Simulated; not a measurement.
Input

```yaml
crystal:
  lattice:
    - [14.0, 0.0, 0.0]
    - [0.0, 14.4, 0.0]
    - [0.0, 0.0, 14.8]
  atoms:
    - { symbol: P, position: [0.5, 0.5, 0.5], spin: 3.0 }
  symmetry: { detect: false, time_reversal: true }
hamiltonian:
  xc: r2scan
  pseudopotentials:
    kind: paw
    paw:
      P: "pseudopotentials/P.paw"
basis:
  ecutwfc: 500
  fft_grid_basis: typed
kpoints:
  mp_grid: { grid: [1, 1, 1], shift: [0, 0, 0] }
magnetization:
  spin_polarized: true
scf:
  occupations: { method: fermi_dirac, width: 0.01 }
```

Output

```
Engine: dft, x86_64-unknown-linux-gnu
Pseudopotentials: kind: paw
Pseudopotential: P, paw, valence charge 5, recommended cutoff 500 eV (meta_gga) 
Functional definition: r2SCAN
  parameter k0 = 0.174
  parameter k1 = 0.065
  parameter a1 = 4.9479
  exchange = r2scan_x(k0 = k0, k1 = k1, a1 = a1)
  correlation = r2scan_c
Crystal: 1 atoms, lattice volume = 2983.680 Å³
Basis set: ecut = 500 eV, 75747 PW (Γ), exchange–correlation on 432×432×432 points (64 copies of the dense FFT grid, shifted against one another)
Bands: 8, of which v1, the nominal top of the filled ones, is band 3 counted from 1 (2 counted from 0)
Symmetry: 1 space group operations
k-points: 1
Non-local potential: P, projectors of the file, l = 0: 2, l = 1: 2, l = 2: 2
PAW form: soft (Blöchl's): semilocal exchange-correlation on the pseudo side does not see the compensation charge
PAW frozen core: P, regenerated for the run's functional (the file was generated under x = pbe(κ = 0.804, μ = 0.2195149727645171), c = pbe(β = 0.06672455060314922))
PAW one-centre angular grid: P, 302 points (default); XC on 160 Gauss nodes
Initial density: superposition of atomic densities (neutral atoms: chi_scale 0, normalization atom)
Starting moments: Σ|m| = 3 μB on 1 of 1 site
Initial wavefunctions: pseudopotential atomic-orbital guess
Functional: x = r2scan, c = r2scan; τ floored in thin density (d = 2e-4 eV/Å³)
iter 1 solved again at ethr=3.31e-4 eV; its pass at ethr=3.10e-3 eV (dr2=1.66e-2 eV) is discarded
SCF iter   1: F=—  HF=-755.630443 eV  |F-HF|=—  |Δ(HF+E_count)|=         —  Δρ=8.52e-4 (↑5.56e-4 ↓8.52e-4)  dr2=1.80e-2  dr2_τ=3.04e-3  dr2_m=1.24e-2  M=3.000 μB ∫|m|=3.000 μB  β_m=0.30  ethr=3.31e-4  ⟨swp⟩=1.5  Hψ=188  notcnv=0
spin=Collinear: Resta preconditioning applied to the charge; magnetization (m = ρ↑ − ρ↓) channel mixes plain (no charge-response kernel on spin).
SCF iter   2: F=—  HF=-755.725736 eV  |F-HF|=—  |Δ(HF+E_count)|=   9.53e-2  Δρ=6.40e-4 (↑5.03e-4 ↓6.40e-4)  dr2=6.58e-3  dr2_τ=2.97e-4  dr2_m=8.30e-3  M=3.000 μB ∫|m|=3.000 μB  β_m=1.00  ethr=3.31e-4  ⟨swp⟩=3.5  Hψ=35  notcnv=0  κ⁻¹=1.0e0(r=1)
spin-set hold released at iteration 2 (site moments show no strong build): the magnetisation degrees of freedom join the quasi-Newton model from the next iteration; the mixer history was kept
SCF iter   3: F=—  HF=-755.767564 eV  |F-HF|=—  |Δ(HF+E_count)|=   4.18e-2  Δρ=2.52e-4 (↑2.52e-4 ↓1.09e-4)  dr2=7.51e-4  dr2_τ=7.19e-5  dr2_m=8.59e-4  M=3.000 μB ∫|m|=3.000 μB  β_m=1.20  ethr=1.32e-4  ⟨swp⟩=6.0  Hψ=69  notcnv=0  defer=3  κ⁻¹=2.1e-1(r=2)
SCF iter   4: F=—  HF=-755.773405 eV  |F-HF|=—  |Δ(HF+E_count)|=   5.84e-3  Δρ=6.97e-5 (↑6.97e-5 ↓4.17e-5)  dr2=3.68e-4  dr2_τ=4.30e-6  dr2_m=7.06e-6  M=3.000 μB ∫|m|=3.000 μB  β_m=1.20  ethr=1.50e-5  ⟨swp⟩=5.0  Hψ=46  notcnv=0  defer=3  κ⁻¹=3.4e-2(r=3)
SCF iter   5: F=—  HF=-755.776535 eV  |F-HF|=—  |Δ(HF+E_count)|=   3.13e-3  Δρ=2.66e-5 (↑2.35e-5 ↓2.66e-5)  dr2=6.53e-5  dr2_τ=8.45e-7  dr2_m=3.32e-6  M=3.000 μB ∫|m|=3.000 μB  β_m=1.20  ethr=7.36e-6  ⟨swp⟩=5.0  Hψ=41  notcnv=0  defer=3  κ⁻¹=1.7e-3(r=4)
SCF iter   6: F=—  HF=-755.778538 eV  |F-HF|=—  |Δ(HF+E_count)|=   2.00e-3  Δρ=1.06e-5 (↑3.89e-6 ↓1.06e-5)  dr2=9.54e-6  dr2_τ=2.65e-7  dr2_m=9.49e-7  M=3.000 μB ∫|m|=3.000 μB  β_m=1.20  ethr=1.31e-6  ⟨swp⟩=5.5  Hψ=43  notcnv=0  defer=3  κ⁻¹=6.3e-4(r=5)
SCF iter   7: F=—  HF=-755.779048 eV  |F-HF|=—  |Δ(HF+E_count)|=   5.10e-4  Δρ=2.55e-6 (↑2.55e-6 ↓2.29e-6)  dr2=6.27e-7  dr2_τ=4.35e-8  dr2_m=7.11e-9  M=3.000 μB ∫|m|=3.000 μB  β_m=1.20  ethr=1.91e-7  ⟨swp⟩=7.0  Hψ=52  notcnv=0  defer=3  κ⁻¹=3.1e-5(r=6)
SCF iter   8: F=—  HF=-755.779092 eV  |F-HF|=—  |Δ(HF+E_count)|=   4.41e-5  Δρ=1.95e-6 (↑1.73e-6 ↓1.95e-6)  dr2=1.82e-7  dr2_τ=2.39e-8  dr2_m=1.84e-9  M=3.000 μB ∫|m|=3.000 μB  β_m=1.20  ethr=1.25e-8  ⟨swp⟩=4.0  Hψ=34  notcnv=0  defer=3  κ⁻¹=2.2e-6(r=7)
SCF iter   9: F=—  HF=-755.779107 eV  |F-HF|=—  |Δ(HF+E_count)|=   1.53e-5  Δρ=5.39e-7 (↑5.03e-7 ↓5.39e-7)  dr2=1.45e-9  dr2_τ=1.90e-10  dr2_m=7.24e-9  M=3.000 μB ∫|m|=3.000 μB  β_m=1.20  ethr=2.00e-9  ⟨swp⟩=3.5  Hψ=32  notcnv=0  κ⁻¹=2.3e-7(r=8)
SCF iter  10: F=—  HF=-755.779106 eV  |F-HF|=—  |Δ(HF+E_count)|=   1.29e-6  Δρ=5.25e-8 (↑5.25e-8 ↓4.75e-8)  dr2=1.19e-10  dr2_τ=5.20e-11  dr2_m=8.26e-12  M=3.000 μB ∫|m|=3.000 μB  β_m=1.20  ethr=2.90e-11  ⟨swp⟩=3.5  Hψ=33  notcnv=0  κ⁻¹=4.3e-8(r=8)
SCF iter  11: F=-755.779106 eV  HF=-755.779106 eV  |F-HF|=1.93e-7  |Δ(HF+E_count)|=   5.21e-7  Δρ=3.80e-8 (↑3.80e-8 ↓3.26e-8)  dr2=9.37e-11  dr2_τ=1.66e-11  dr2_m=5.24e-12  M=3.000 μB ∫|m|=3.000 μB  ethr=2.38e-12  ⟨swp⟩=3.5  Hψ=30  notcnv=0
SCF 1 converged in 11 iterations: F = -755.779106 eV  dr2 = 9.37e-11
iteration 11: the least curvature of the free energy that was read at this close is 0.590 (0.950 in the run's own bands): not negative; the search beside this close for states that part from it by one flipped spin was not made, or not to its end, for want of memory (it takes a memory limit of 5.13 GiB or more, over the 5.00 GiB that it is held to). The budget is ten elevenths of this run's memory maximum, which was set by `override`, `--max-ram`. Only more of that lifts it, as far as the next of its terms, where there is one: `probe`, the memory found free on the host or within its container's limit (plus what this process already holds); `hard-limit-fraction`, `--max-ram-frac`'s share of the host's memory or its container's limit, at most the whole
this state was not tested for a lower state beside it, because the mixer in use, unlike msr1, does not test its closes by its own steps (another_mixer; see scf.mixing.algorithm and scf.lower_state_search)
SCF converged after 11 iterations
Magnetization: 3.0000 μB (4.0000 up, 1.0000 down)
Absolute magnetization: 3.0001 μB (∫|ρ↑−ρ↓|, with the PAW one-centre terms)
Spin contamination: 0.0004 ħ² per cell (⟨S²⟩ above its minimum at these occupations)
Per-site moments (μB) at R_I (Å): [(2.999996563824719, 5.775)]
Free energy (F): -755.779106 eV
Harris-Foulkes:  -755.779106 eV  (|F-HF|=1.93e-7)
Internal energy: -755.779106 eV  (E = F + TS)
E sigma→0 (E₀):  -755.779106 eV
Fermi energy:    -4.887306 eV
--- Per-component energies (eV) ---
  E_band       = -47.372396
  E_kinetic    = 66.006616
  E_local      = -296.695881  (includes V_loc(G=0)·N_el)
  E_nonlocal   = 33.481888
  E_hartree    = 107.935041
  E_xc         = -55.363307
  E_vxc        = -62.745522  (∫ρ·V_xc dr)
  E_paw        = -575.605976  (= ΣΔE_a)
  E_vpaw       = -7.473165  (= ΣTr[D̂ρ^β])
  E_aug_tail   = 0.000001  (compensation charges beyond the density's cutoff)
  E_vtau       = 4.183590  (kinetic-family band-sum trace: ∫τ·v_τ [+ j·A + Jᵃ·Aᵃ] dr)
  E_ewald      = -35.446645
  E_core_change = -0.090842  (= ΣΔE_core)
  E_smearing   = -0.000000  (= −TS)
  E_closure    = 0.000000  (closes the sum)
  Σ components = -755.779106   (vs F -755.779106, Δ=0.00e0)
--- Band table (eV) ---
  k-point 0 ↑: bands = ["-15.6044", "-6.6060", "-6.6060", "-6.6060", "-0.0604", "0.5883", "0.6915", "0.7288"]
  k-point 0 ↓: bands = ["-11.9499", "-3.1686", "-3.1686", "-3.1686", "0.1423", "0.7920", "0.8278", "0.8395"]
```

Timing: a run of the calculation behind this took 7 min (wall time) on 4 threads of Arm Neoverse V2. Launch command: `dft run input.yaml --threads 4 --pin off --max-ram 8192MiB --backend cpu --events-out ev --progress --plain --runs-dir out`. The machine was shared, so the time is rough. The program was a development build.
